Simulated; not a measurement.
A generator proposed this cell of TeAs₂.

```yaml
crystal:
  lattice:
    - [6.61128, 0.00000, 0.00000]
    - [0.00000, 5.66051, 0.00000]
    - [-0.09205, 0.00000, 4.71296]
  atoms:
    - { symbol: Te, position: [0.50000, 0.00000, 0.00000] }
    - { symbol: Te, position: [0.50000, 0.50000, 0.50000] }
    - { symbol: As, position: [0.85133, 0.57030, 0.45200] }
    - { symbol: As, position: [0.14867, 0.07030, 0.04800] }
    - { symbol: As, position: [0.14867, 0.42970, 0.54800] }
    - { symbol: As, position: [0.85133, 0.92970, 0.95200] }
```

Computed with an electronic-structure code, DFT PBE, scalar-relativistic, plane waves, PAW. Plane waves to 420 eV, a k mesh through Γ of 4×4×4 on the computed 6-atom cell and Gaussian smearing (0.10 eV); no spin polarisation.

Energies over the elements count from the elements' standard structures at the same level, with no fitted energy shifts.

Problem. How far from equilibrium is it?

Solution. The pressure is 13.4 GPa (the mean over three directions, positive in compression), the largest force is 2.82 eV/Å, and the energy is +0.99 eV/atom against the elements. The shortest distance is 2.16 Å.

Problem. Is it a good guess?

Solution. A rough one: relaxing gains about 0.84 eV/atom (the start's value is from the coarse mesh, so the gain is rough) in 31 ionic steps and ends at +0.15 eV/atom on the finer mesh. The symmetry goes from P2_1/c (No. 14) to Pmna (No. 53). The volume per atom shrinks by 11.9 %, from 29.4 to 25.9 Å³. The shortest distance goes from 2.16 Å (As–As) to 2.52 Å (As–As). Conventional cell: a = 5.396 Å, b = 7.439 Å, c = 3.870 Å. Around Te lie 2 As at 3.01 Å and 4 Te at 3.32 Å; As is surrounded by 4 As at 2.52–2.70 Å and 1 Te at 3.01 Å.

The last run used a 6×10×8 mesh (in the run's order of axes) for its 6-atom cell and Gaussian smearing of 0.10 eV. These runs have no spin–orbit coupling, which can matter for Te. The reference forms of As and Te are held partly by dispersion forces, which this level lacks. The relaxation can't lower the symmetry of the start, and the grade says only how near the guess is to its own end. A structure relaxed within its symmetry needn't be a true minimum.

Wall times with 6 atoms in the input, where recorded: PBE single point, 15 s; PBE cell relaxation (3 runs), 3.5 to 14 min each. They ran on one thread of AMD EPYC 7R43 (Zen 3). Launch command: `dft run input.yaml --threads 1 --pin off --max-ram 2560MiB --backend cpu --events-out ev --progress --plain --runs-dir out`. The times give a sense of scale, and aren't a controlled comparison. The hosts were shared, and the program was a development build.
